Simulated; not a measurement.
**ThTe (CuPt type): response to moved atoms and strain**

Aim: move atoms of ThTe (CuPt type) or strain its cell, and read the forces, the stress and the rise in energy. The cell was built by placing the elements on the sites of a structure type; the runs don't test whether it is the stable form.

Computed with an electronic-structure code (DFT PBEsol, scalar-relativistic, plane waves, PAW, unless a step's input says otherwise).

### 1 The structure to begin with

It takes space group R-3m (No. 166, trigonal). The conventional cell has a = 4.232 Å, b = 4.232 Å, c = 11.700 Å, α = 90.00°, β = 90.00°, γ = 120.00°. Th (site symmetry -3m) is surrounded by 6 Te at 3.13 Å. Te (site symmetry -3m) is surrounded by 6 Th at 3.13 Å.

Coordinates:

```
CELL_PARAMETERS angstrom
2.11606 1.22171 3.89993
-2.11606 1.22171 3.89993
0.00000 -2.44341 3.89993
ATOMIC_POSITIONS crystal
Th 0.50000 0.50000 0.50000
Te 0.00000 0.00000 0.00000
```

This cell comes from an earlier session at PBEsol: 30.246 Å³/atom at 0.00 GPa, on a 10×10×10 mesh.

The changes: atom 1 (Th) moved 0.12 Å along y; strain e6 = +0.01, atoms carried along.

### 2 Atom 1 (Th) moved 0.12 Å along y

input.yaml reads:

```yaml
crystal:
  lattice:
    - [2.1160585644, 1.2217069818, 3.8999266981]
    - [-2.1160585644, 1.2217069818, 3.8999266981]
    - [0.0, -2.4434139636, 3.8999266981]
  atoms:
    - { symbol: Th, position: [0.5163705375, 0.5163705375, 0.4672589249] }
    - { symbol: Te, position: [0.0, 0.0, 0.0] }
basis:
  ecutwfc: 420
  ecutrho_ratio: 4
kpoints:
  mp_grid: { grid: [10, 10, 10] }
hamiltonian:
  xc: pbesol
scf:
  occupations: { method: gaussian, width: 0.05 }
output:
  forces: true
  stress: true
  eigenvalues: true
  write_density: true
  write_potential: true
  elf: true
  volumetric_format: npy
```

Started as:

```bash
$ dft run input.yaml --threads 4 --pin off --max-ram 4096MiB --backend cpu --events-out ev --progress --plain --runs-dir out
```

Log:

```text
Warning: RAYON_NUM_THREADS=4 ignored (pool sized by the plan → 4); use --threads N
Engine: dft, aarch64-unknown-linux-gnu
Pseudopotentials: kind: paw
Pseudopotential: Th, paw, valence charge 12, recommended cutoff 420 eV (normal), Th.paw
Pseudopotential: Te, paw, valence charge 16, recommended cutoff 420 eV (normal), Te.paw
Functional definition: PBEsol
  exchange = pbesol_x
  correlation = pbesol_c
Crystal: 2 atoms, lattice volume = 60.493 Å³
Basis set: ecut = 420 eV, 1189 PW (Γ), exchange–correlation on 64×64×64 points (8 copies of the dense FFT grid, shifted against one another)
Bands: 18, of which v1, the nominal top of the filled ones, is band 14 counted from 1 (13 counted from 0)
Symmetry: 2 space group operations
Space group: Cm (ITA 8), of the structure as read, at distance tolerance 3.9e-5 Å
k-points: 282 of 1000 (time reversal used)
Non-local potential: Th, projectors of the file, l = 0: 3, l = 1: 2, l = 2: 2, l = 3: 3
Non-local potential: Te, projectors of the file, l = 0: 2, l = 1: 2, l = 2: 2, l = 3: 2
PAW form: soft (Blöchl's): semilocal exchange-correlation on the pseudo side does not see the compensation charge
PAW frozen core: Th, regenerated for the run's functional, and the local potential with it (the file was generated under x = pbe(κ = 0.804, μ = 0.2195149727645171), c = pbe(β = 0.06672455060314922))
PAW frozen core: Te, regenerated for the run's functional, and the local potential with it (the file was generated under x = pbe(κ = 0.804, μ = 0.2195149727645171), c = pbe(β = 0.06672455060314922))
PAW one-centre angular grid: Th, 590 points (default); XC on 64 Gauss nodes
PAW one-centre angular grid: Te, 590 points (default); XC on 64 Gauss nodes
Initial density: superposition of atomic densities (neutral atoms: chi_scale 0, normalization atom), corrected by the library's trained network
Initial wavefunctions: pseudopotential atomic-orbital guess
Functional: x = pbesol(κ = 0.804, μ = 0.12345679012345678), c = pbesol(β = 0.046)
SCF iter   1: F=—  HF=-19959.673206 eV  |F-HF|=—  |Δ(HF+E_count)|=         —  Δρ=3.36e-3  dr2=7.23e-3  ethr=1.77e-3  ⟨swp⟩=6.0  Hψ=23886  notcnv=0
preconditioner: auto → Kerker (q_TF=auto, 2.400 Å⁻¹)  [metal: Δε(μ)=0.003 eV  Ē_g=11.148 eV  σ=0.050 eV  W_gap=0.04  n_scr=14 (ndim 8)  ℏωp=19.1 eV  f_vac=0.000  D(μ)=2.45/eV (n_scr^D=14)]
SCF iter   2: F=—  HF=-19959.670162 eV  |F-HF|=—  |Δ(HF+E_count)|=   3.04e-3  Δρ=1.82e-3  dr2=2.07e-3  ethr=2.58e-5  ⟨swp⟩=2.0  Hψ=10806  notcnv=0  defer=13
SCF iter   3: F=—  HF=-19959.669670 eV  |F-HF|=—  |Δ(HF+E_count)|=   4.92e-4  Δρ=3.48e-4  dr2=7.49e-5  ethr=7.39e-6  ⟨swp⟩=2.3  Hψ=10131  notcnv=0  defer=13
SCF iter   4: F=—  HF=-19959.669656 eV  |F-HF|=—  |Δ(HF+E_count)|=   1.39e-5  Δρ=1.57e-4  dr2=2.38e-5  ethr=2.68e-7  ⟨swp⟩=2.0  Hψ=8145  notcnv=0  defer=13
SCF iter   5: F=—  HF=-19959.669650 eV  |F-HF|=—  |Δ(HF+E_count)|=   5.22e-6  Δρ=4.63e-5  dr2=1.39e-6  ethr=8.50e-8  ⟨swp⟩=2.0  Hψ=6222  notcnv=0  defer=13
SCF iter   6: F=—  HF=-19959.669650 eV  |F-HF|=—  |Δ(HF+E_count)|=   7.34e-8  Δρ=1.25e-5  dr2=1.27e-7  ethr=4.96e-9  ⟨swp⟩=2.6  Hψ=7842  notcnv=0  defer=13
SCF iter   7: F=-19959.669650 eV  HF=-19959.669650 eV  |F-HF|=4.15e-10  |Δ(HF+E_count)|=   4.22e-9  Δρ=3.18e-6  dr2=4.53e-9  ethr=3.57e-10  ⟨swp⟩=10.5  Hψ=37111  notcnv=0
SCF 1 converged in 7 iterations: F = -19959.669650 eV  dr2 = 4.53e-9
SCF converged after 7 iterations
Free energy (F): -19959.669650 eV
Harris-Foulkes:  -19959.669650 eV  (|F-HF|=4.15e-10)
Internal energy: -19959.666559 eV  (E = F + TS)
E sigma→0 (E₀):  -19959.668105 eV
Entropy (-TS):   -0.003092 eV (-1.546 meV/atom)
Fermi energy:    14.320243 eV
--- Per-component energies (eV) ---
  E_band       = -216.675701
  E_kinetic    = 409.094283
  E_local      = -1531.625243  (includes V_loc(G=0)·N_el)
  E_nonlocal   = -145.253805
  E_hartree    = 882.589331
  E_xc         = -510.275501
  E_vxc        = -283.434256  (∫ρ·V_xc dr)
  E_paw        = -16460.808570  (= ΣΔE_a)
  E_vpaw       = -430.633352  (= ΣTr[D̂ρ^β])
  E_aug_tail   = -0.000193  (compensation charges beyond the density's cutoff)
  E_ewald      = -2603.899004
  E_core_change = 0.512144  (= ΣΔE_core)
  E_smearing   = -0.003092  (= −TS)
  E_closure    = 0.000000  (closes the sum)
  Σ components = -19959.669650   (vs F -19959.669650, Δ=0.00e0)
--- Forces (eV/Å), atoms counted from 1 ---
  atom   1  Th     0.00000000    -0.85581600    -0.00758917
  atom   2  Te     0.00000000     0.85581757     0.00758959
  max |Σ_I F_I| component: 1.56e-6 eV/Å
--- Stress (GPa, compression-positive) ---
        0.243873       0.000000       0.000000
        0.000000       0.366149       0.408008
        0.000000       0.408008       0.696537
  P = ⅓ Tr σ = 0.4355 GPa (4.355 kbar)
--- Band table (eV; the first three rows and the last of 282) ---
  k-point 0: bands = ["-25.8847", "-23.3329", "-23.3328", "-23.2989", "-23.2954", "-23.2946", "-3.8910", "-3.6700", "-3.6661", "1.2463", "11.2153", "11.6291", "11.6464", "12.9917", "14.1170", "14.1414", "14.8053", "14.8176"]
  k-point 1: bands = ["-25.8825", "-23.3329", "-23.3329", "-23.2988", "-23.2953", "-23.2945", "-3.8958", "-3.7503", "-3.6724", "1.4046", "10.8989", "11.1403", "11.3934", "13.1508", "13.9736", "14.2377", "15.0686", "15.0755"]
  k-point 2: bands = ["-25.8767", "-23.3332", "-23.3330", "-23.2985", "-23.2953", "-23.2941", "-3.9976", "-3.8531", "-3.6888", "1.8147", "10.0608", "10.3710", "10.8816", "13.5858", "13.8429", "14.5754", "15.5094", "15.5787"]
  k-point 281: bands = ["-25.8742", "-23.3334", "-23.3327", "-23.2986", "-23.2950", "-23.2943", "-4.5294", "-3.6650", "-3.6637", "2.9302", "8.0485", "10.3059", "10.3256", "14.5729", "15.3892", "15.3935", "15.7110", "15.7909"]
```

Run time: 11 s. Hardware: 4 threads of Arm Neoverse V1, shared host; peak memory 0.63 GiB.

This gives: volume 30.246 Å³/atom, pressure 0.44 GPa, metallic.

Forces on the atoms, as numbers:

```csv
atom,x (eV/Å),y (eV/Å),z (eV/Å)
Th1,0.000,-0.856,-0.008
Te2,0.000,0.856,0.008
```

The maps below are laid out on this run's own conventional cell (a, b, c = 7.330, 4.232, 4.602 Å).

Density in a lattice plane of the grid's cell (edges 7.33 and 4.60 Å, at 0.000 of the third edge), which holds Th and Te.

Values in e/Å³, 8 rows by 12 columns:
```
 4.47  0.55  0.15  0.06  0.06  0.08  0.10  0.15  0.17  0.21  0.61  4.48
 0.43  0.17  0.08  0.06  0.06  0.11  0.39  0.95  0.66  0.31  0.47  0.63
 0.14  0.09  0.07  0.07  0.10  0.54  1.60  1.41  1.08  0.25  0.21  0.20
 0.09  0.10  0.10  0.10  0.28  1.53  0.64  1.30  0.66  0.13  0.10  0.09
 0.14  0.21  0.20  0.17  0.55  1.57  1.41  1.09  0.17  0.07  0.07  0.09
 0.44  0.63  0.44  0.23  0.42  0.95  0.64  0.17  0.07  0.06  0.07  0.17
 4.47  4.48  0.57  0.18  0.15  0.17  0.12  0.08  0.06  0.06  0.15  0.55
17.56  3.89  0.36  0.11  0.07  0.08  0.09  0.08  0.07  0.11  0.37  3.89
```
Columns run along the first of these edges and rows up along the second, over one cell in 12 and 8 even steps from the bottom left corner. Atoms in the plane (fractional): Th at (0.52, 0.50), Te at (0.00, 0.00).

ELF in the same plane.

Ten even steps from '0' (0.02) to '9' (0.83):
```
025774211111111111366510
467742211111123432366533
776422221112589973367666
643222221148999984257777
322233221599303884235654
223343213893004972234332
345654215982059831233222
677775226999997311222234
766676325899741112222367
433567312342111122224676
001567311111111111247752
502576311111111111267520
```
Columns run along the first of these edges and rows up along the second, over one cell in 24 and 12 even steps from the bottom left corner. Atoms in the plane (fractional): Th at (0.52, 0.50), Te at (0.00, 0.00).

Both are smooth fields of the valence electrons: close to the nuclei they are not physical.

The highest ELF values outside the cores: 0.66 beside Te, off the lines to its neighbours, 1.3 Å from Te.

### 3 Strain e6 = +0.01, atoms carried along

input.yaml reads:

```yaml
crystal:
  lattice:
    - [2.1221670993, 1.2322872746, 3.8999266981]
    - [-2.1099500295, 1.211126689, 3.8999266981]
    - [-0.0122170698, -2.4434139636, 3.8999266981]
  atoms:
    - { symbol: Th, position: [0.5, 0.5, 0.5] }
    - { symbol: Te, position: [0.0, 0.0, 0.0] }
basis:
  ecutwfc: 420
  ecutrho_ratio: 4
kpoints:
  mp_grid: { grid: [10, 10, 10] }
hamiltonian:
  xc: pbesol
scf:
  occupations: { method: gaussian, width: 0.05 }
output:
  forces: true
  stress: true
  eigenvalues: true
```

Started as:

```bash
$ dft run input.yaml --threads 4 --pin off --max-ram 4096MiB --backend cpu --events-out ev --progress --plain --runs-dir out
```

Log, shortened:

```text
Warning: RAYON_NUM_THREADS=4 ignored (pool sized by the plan → 4); use --threads N
[...]
[... 4 set-up lines as earlier in the session ...]
[...]
Crystal: 2 atoms, lattice volume = 60.491 Å³
Basis set: ecut = 420 eV, 1183 PW (Γ), exchange–correlation on 64×64×64 points (8 copies of the dense FFT grid, shifted against one another)
Bands: 18, of which v1, the nominal top of the filled ones, is band 14 counted from 1 (13 counted from 0)
[... 1 set-up line as earlier in the session ...]
Space group: P-1 (ITA 2), of the structure as read, at distance tolerance 3.9e-5 Å
k-points: 504 of 1000
[...]
SCF iter   1: F=—  HF=-19959.724056 eV  |F-HF|=—  |Δ(HF+E_count)|=         —  Δρ=3.27e-3  dr2=7.28e-3  ethr=1.77e-3  ⟨swp⟩=6.0  Hψ=42672  notcnv=0
[...]
SCF iter   7: F=-19959.720390 eV  HF=-19959.720390 eV  |F-HF|=4.55e-10  |Δ(HF+E_count)|=   2.62e-9  Δρ=3.26e-6  dr2=4.72e-9  ethr=3.57e-10  ⟨swp⟩=6.2  Hψ=41642  notcnv=0
[...]
SCF converged after 7 iterations
Free energy (F): -19959.720390 eV
[...]
E sigma→0 (E₀):  -19959.718862 eV
Entropy (-TS):   -0.003056 eV (-1.528 meV/atom)
Fermi energy:    14.330255 eV
[...]
--- Forces (eV/Å), atoms counted from 1 ---
  atom   1  Th     0.00000000     0.00000000     0.00000000
  atom   2  Te     0.00000000     0.00000000     0.00000000
[...]
--- Stress (GPa, compression-positive) ---
       -0.000738      -0.308399       0.484724
       -0.308399       0.012902      -0.005908
        0.484724      -0.005908       0.011224
  P = ⅓ Tr σ = 0.0078 GPa (0.078 kbar)
--- Band table (eV; the first three rows and the last of 504) ---
  k-point 0: bands = ["-25.8838", "-23.3309", "-23.3299", "-23.2968", "-23.2930", "-23.2922", "-3.8855", "-3.6688", "-3.6585", "1.2442", "11.2448", "11.6641", "11.7071", "12.9680", "14.0489", "14.1616", "14.7648", "14.8071"]
[...]
```

Wall time 8 s (4 threads of Arm Neoverse V1, shared host); peak memory 0.73 GiB.

Result: volume 30.246 Å³/atom, pressure 0.01 GPa, no gap.

### 4 The distortions side by side

| change | change of free energy (meV/atom) | largest force (eV/Å) | largest change of stress (GPa) |
| --- | --- | --- | --- |
| atom 1 (Th) moved 0.12 Å along y | 25.66 | 0.856 | 0.71 |
| strain e6 = +0.01, atoms carried along | 0.29 | 0.000 | 0.48 |

Moving atom 1 by 0.12 Å meets a restoring force of 0.856 eV/Å along the move, a force constant of about 7.1 eV/Å². The strain e6 = +0.01 changes that stress component by -0.31 GPa (compression positive), a ratio of 31 GPa; that is a secant over a finite strain with the atoms carried along, not the elastic constant. The largest change, +0.48 GPa, is in component xz. No change lowers the energy by more than 0.5 meV/atom; other distortions weren't tried. Spin–orbit coupling is left out, though the cell holds Th; in elements this heavy it can shift levels and gaps by tenths of an eV.
